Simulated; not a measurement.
Level of theory: DFT PBE, scalar-relativistic, plane waves, PAW. All cells share a 420 eV cutoff and Γ-centred k meshes spaced about 0.3 Å⁻¹ or finer (0.25 for metals, 2π included). No spin polarisation in the final relaxations.

Temperature and zero-point effects are left out. All come from trial cells, and lower structures may exist.

Problem. These unrelaxed guesses for Mg3CdSe2O2 are each relaxed within their symmetry. Order them by the energy at which they end, lowest first.
A.

```cif
data_structure
_symmetry_space_group_name_H-M 'P3m1'
_symmetry_Int_Tables_number 156
_cell_length_a 3.7500
_cell_length_b 3.7500
_cell_length_c 11.7000
_cell_angle_alpha 90.000
_cell_angle_beta 90.000
_cell_angle_gamma 120.000
_cell_volume 142.49
loop_
_atom_site_label
_atom_site_type_symbol
_atom_site_symmetry_multiplicity
_atom_site_Wyckoff_symbol
_atom_site_fract_x
_atom_site_fract_y
_atom_site_fract_z
_atom_site_occupancy
Mg1 Mg 1 b 0.33333 0.66667 0.91000 1
Mg2 Mg 1 a 0.00000 0.00000 0.67000 1
Mg3 Mg 1 c 0.66667 0.33333 0.41000 1
Cd1 Cd 1 a 0.00000 0.00000 0.18000 1
Se1 Se 1 b 0.33333 0.66667 0.22500 1
Se2 Se 1 c 0.66667 0.33333 0.72000 1
O1 O 1 a 0.00000 0.00000 0.00000 1
O2 O 1 a 0.00000 0.00000 0.50000 1
```

B.

```cif
data_structure
_symmetry_space_group_name_H-M 'P-4m2'
_symmetry_Int_Tables_number 115
_cell_length_a 3.9000
_cell_length_b 3.9000
_cell_length_c 9.3500
_cell_angle_alpha 90.000
_cell_angle_beta 90.000
_cell_angle_gamma 90.000
_cell_volume 142.21
loop_
_atom_site_label
_atom_site_type_symbol
_atom_site_symmetry_multiplicity
_atom_site_Wyckoff_symbol
_atom_site_fract_x
_atom_site_fract_y
_atom_site_fract_z
_atom_site_occupancy
Mg1 Mg 2 g 0.50000 0.00000 0.14800 1
Mg2 Mg 1 c 0.50000 0.50000 0.50000 1
Cd1 Cd 1 d 0.00000 0.00000 0.50000 1
Se1 Se 2 g 0.50000 0.00000 0.66000 1
O1 O 1 a 0.00000 0.00000 0.00000 1
O2 O 1 b 0.50000 0.50000 0.00000 1
```

C.

```cif
data_structure
_symmetry_space_group_name_H-M 'P-4m2'
_symmetry_Int_Tables_number 115
_cell_length_a 3.7500
_cell_length_b 3.7500
_cell_length_c 10.1000
_cell_angle_alpha 90.000
_cell_angle_beta 90.000
_cell_angle_gamma 90.000
_cell_volume 142.03
loop_
_atom_site_label
_atom_site_type_symbol
_atom_site_symmetry_multiplicity
_atom_site_Wyckoff_symbol
_atom_site_fract_x
_atom_site_fract_y
_atom_site_fract_z
_atom_site_occupancy
Mg1 Mg 1 a 0.00000 0.00000 0.00000 1
Mg2 Mg 2 f 0.50000 0.50000 0.83000 1
Cd1 Cd 1 d 0.00000 0.00000 0.50000 1
Se1 Se 2 g 0.50000 0.00000 0.67000 1
O1 O 2 g 0.50000 0.00000 0.08500 1
```

Solution. C (ends in P-4m2, 0 meV/atom), B (ends in P-4m2, 144 meV/atom), A (ends in P3m1, 185 meV/atom).

No dispersion correction is applied, so the spacing and binding between layers, chains or molecules are poorly described (P-4m2 at 22.0 Å³/atom), and this can change margins and order among such cells. Cells relaxed within their symmetry can be saddle points. Some structure types and database cells were kept out of the candidates from the start, so a known form may be missing.

Run times: 6 of the runs behind this (PBE cell relaxation; inputs of 8 atoms) needed 29 s to 8.3 min of wall time each (median 2 min), on one thread of Arm Neoverse V1. Launch command: `dft run input.yaml --threads 1 --pin off --max-ram 2560MiB --backend cpu --events-out ev --progress --plain --runs-dir out`. The hosts were shared, so the times are rough. The program was a development build.
